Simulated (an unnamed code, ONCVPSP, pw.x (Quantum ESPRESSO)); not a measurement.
## zirconium: does the ONCV potential hold in the solid?

Zr (Z = 40), optimised norm-conserving Vanderbilt (ONCV), made with ONCVPSP 4.0.1.1 (patched build) (PBE, scalar-relativistic). Core [Ar] 3d10, reference 4s2 4p6 4d2 (charge +2). Waves: 4s: rc 1.85 bohr, ncon 3, nbas 7, qcut 5.9 1/bohr, 3 projectors, debl 1.1 Ha; 4p: rc 1.75 bohr, ncon 3, nbas 7, qcut 6.3 1/bohr, 2 projectors, debl 2 Ha; 4d: rc 2.25 bohr, ncon 4, nbas 8, qcut 7 1/bohr, 2 projectors, debl 2.7 Ha. Local part: polynomial inside 1.45 bohr (lpopt 5, dvloc0 0 Ha). Core correction: Teter function, fcfact 2.5, rcfact 1.25.

In the s channel the program set the typed energies aside and used -2.535, 0.250, 1.350 Ha.

Atomic tests: cutoffs needed: 15 Ha and 18 Ha (the cutoffs (Ha) at which the residual kinetic energy of the hardest occupied pseudo-wave falls to 1 and 0.1 mHa per electron); ghost test: no bound ghost flagged; GHOST(+) flagged for s at 262.5 eV; largest excitation error: -7.8 meV (all-electron minus pseudo) for 4s2 4p6 4d1 5s2, out of 4 test configurations.

Crystal test: bcc Zr in pw.x 7.5, no spin, 13³ k-points, Fermi–Dirac smearing 0.01 Ry, cutoffs 50/200 Ry. The reference is all-electron LAPW (unnamed code) with the same functional, mesh and smearing; V0 and B0 come from Birch–Murnaghan fits to the pressures at five volumes. Errors are pseudo minus all-electron; Δ is the rms difference of the E(V) curves that follow from these fits, minima aligned, over ±6 % about the mean V0. Mesh and smearing are coarse, so the numbers serve the comparison and aren't converged zero-temperature values; the lattice is a test structure that the element need not adopt.

| V (Å³/atom) | P all-electron (GPa) | P pseudo (GPa) |
| --- | --- | --- |
| 21.920 | 4.41 | 4.45 |
| 22.497 | 1.91 | 1.93 |
| 23.074 | -0.34 | -0.32 |
| 23.651 | -2.37 | -2.34 |
| 24.228 | -4.19 | -4.17 |

All-electron: a0 = 3.582 Å (V0 = 22.98 Å³/atom), B0 = 86.4 GPa.

Pseudopotential: mean pressure error (GPa): +0.03; a0 (Å): 3.582; a0 error (%): +0.01; B0 error (%): +0.1; Δ (meV/atom): 0.1.

Task: At the middle volume, how do free energy and pressure move when the wave cutoff is lowered (ecutrho kept at four times it)?

Result:

| cutoff (Ry) | shift of F (meV/atom) | shift of P (GPa) |
| --- | --- | --- |
| 22 | +503.3 | -14.51 |
| 30 | +50.5 | -2.08 |
| 40 | +1.4 | -0.10 |

The run at the middle volume (84 k-points, 9 iterations) took about 10 s on one core of a shared host (AMD EPYC 9R45 96-Core Processor, 96 threads, 376 GiB, load 76).
